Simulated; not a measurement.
An input:

```yaml
crystal:
  lattice:
    - [-1.3942485114, 1.3942485114, 1.3942485114]
    - [1.3942485114, -1.3942485114, 1.3942485114]
    - [1.3942485114, 1.3942485114, -1.3942485114]
  atoms:
    - { symbol: Cr, position: [0.0, 0.0, 0.0] }
hamiltonian:
  xc: lda
  pseudopotentials:
    kind: paw
    paw:
      Cr: "pseudopotentials/Cr.paw"
basis:
  ecutwfc: 420
  fft_grid_basis: typed
kpoints:
  mp_grid: { grid: [16, 16, 16], shift: [0, 0, 0] }
magnetization:
  spin_polarized: false
scf:
  occupations: { method: cold, width: 0.01 }
  lower_state_search: "off"
output:
  stress: true
```

Output

```
Warning: the record states the generating functional pbe (its physics header spells it `PBE`), which answers neither for hamiltonian.xc's functional nor for the lda family's — results may be inconsistent (PPs are generated against a specific XC)
Engine: dft, aarch64-unknown-linux-gnu
Pseudopotentials: kind: paw
Pseudopotential: Cr, paw, valence charge 14, recommended cutoff 420 eV (normal) 
Functional definition: SPW92
  exchange = slater_x
  correlation = pw_c
Crystal: 1 atoms, lattice volume = 10.841 Å³
Basis set: ecut = 420 eV, 201 PW (Γ)
Bands: 11, of which v1, the nominal top of the filled ones, is band 7 counted from 1 (6 counted from 0)
Symmetry: 48 space group operations
Space group: Im-3m (ITA 229), of the structure as read, at distance tolerance 2.2e-5 Å
k-points: 145 of 4096
Non-local potential: Cr, projectors of the file, l = 0: 3, l = 1: 2, l = 2: 3, l = 3: 1
PAW form: soft (Blöchl's): semilocal exchange-correlation on the pseudo side does not see the compensation charge
PAW frozen core: Cr, regenerated for the run's functional, and the local potential with it (the file was generated under x = pbe(κ = 0.804, μ = 0.2195149727645171), c = pbe(β = 0.06672455060314922))
PAW one-centre angular grid: Cr, 590 points (default); XC on 64 Gauss nodes
Initial density: superposition of atomic densities (neutral atoms: chi_scale 0, normalization atom), corrected by the library's trained network
Initial wavefunctions: pseudopotential atomic-orbital guess
Functional: x = slater, c = lda
SCF iter   1: F=—  HF=-3323.068542 eV  |F-HF|=—  |Δ(HF+E_count)|=         —  Δρ=1.05e-2  dr2=3.71e-3  ethr=1.77e-3  ⟨swp⟩=3.6  Hψ=7758  notcnv=0
SCF iter   2: F=—  HF=-3323.067900 eV  |F-HF|=—  |Δ(HF+E_count)|=   6.42e-4  S|Δr|=    0.00e0  Δρ=4.34e-3  dr2=8.61e-4  ethr=2.65e-5  ⟨swp⟩=3.0  Hψ=4301  notcnv=0  defer=19
SCF iter   3: F=—  HF=-3323.067722 eV  |F-HF|=—  |Δ(HF+E_count)|=   1.78e-4  S|Δr|=    0.00e0  Δρ=2.40e-3  dr2=1.60e-4  ethr=6.15e-6  ⟨swp⟩=3.0  Hψ=3129  notcnv=0  defer=19
SCF iter   4: F=—  HF=-3323.067706 eV  |F-HF|=—  |Δ(HF+E_count)|=   1.57e-5  S|Δr|=    0.00e0  Δρ=6.86e-4  dr2=1.45e-5  ethr=1.14e-6  ⟨swp⟩=2.2  Hψ=2167  notcnv=0  defer=19
SCF iter   5: F=—  HF=-3323.067704 eV  |F-HF|=—  |Δ(HF+E_count)|=   2.16e-6  S|Δr|=    0.00e0  Δρ=8.39e-5  dr2=1.98e-7  ethr=1.03e-7  ⟨swp⟩=2.6  Hψ=2355  notcnv=0  defer=19
SCF iter   6: F=-3323.067704 eV  HF=-3323.067704 eV  |F-HF|=2.61e-10  |Δ(HF+E_count)|=   1.08e-8  S|Δr|=    0.00e0  Δρ=6.80e-6  dr2=1.20e-9  ethr=7.14e-10  ⟨swp⟩=3.9  Hψ=4424  notcnv=0
SCF 1 converged in 6 iterations: F = -3323.067704 eV  dr2 = 1.20e-9
SCF converged after 6 iterations
Stability not checked: this state was not tested for a lower state beside it, because cold or Methfessel-Paxton smearing, or corrected tetrahedra, fill the levels in a way that the test cannot read (fill_not_monotonic; see scf.lower_state_search)
Free energy (F): -3323.067704 eV
Harris-Foulkes:  -3323.067704 eV  (|F-HF|=2.61e-10)
Internal energy: -3323.067735 eV  (E = F + TS)
E sigma→0 (E₀):  -3323.067714 eV
Entropy (-TS):   0.000031 eV (0.031 meV/atom)
Fermi energy:    20.497046 eV
Step filling:    the computed levels leave a gap of 0.0287 eV = 2.9 smearing widths at the electron count; against every level under it full and every level over it empty, smearing changes F+E_penalty+E_count by +0.026 meV and its σ→0 estimate by +0.016 meV
--- Per-component energies (eV) ---
  E_band       = -126.627527
  E_kinetic    = 345.571521
  E_local      = -1124.014649  (includes V_loc(G=0)·N_el)
  E_nonlocal   = 83.630177
  E_hartree    = 494.219999
  E_xc         = -139.951586
  E_vxc        = -179.550473  (∫ρ·V_xc dr)
  E_paw        = -1141.194074  (= ΣΔE_a)
  E_vpaw       = -240.705428  (= ΣTr[D̂ρ^β])
  E_aug_tail   = 0.000316  (compensation charges beyond the density's cutoff)
  E_ewald      = -1841.694563
  E_core_change = 0.365125  (= ΣΔE_core)
  E_smearing   = 0.000031  (= −TS)
  E_closure    = -0.000000  (closes the sum)
  Σ components = -3323.067704   (vs F -3323.067704, Δ=0.00e0)
--- Stress (GPa, compression-positive) ---
       -0.000297       0.000000       0.000000
        0.000000      -0.000297       0.000000
       -0.000000       0.000000      -0.000297
  P = ⅓ Tr σ = -0.0003 GPa (-0.003 kbar)
```

Command:

```sh
dft run input.yaml --threads 2 --pin off --max-ram 5120MiB --backend cpu --events-out ev --progress --plain --runs-dir out
```

On 2 threads of Arm Neoverse V1 (shared host) this took about 0.92 s of wall time and 1.5 s of CPU time, with 0.27 GiB at the peak.
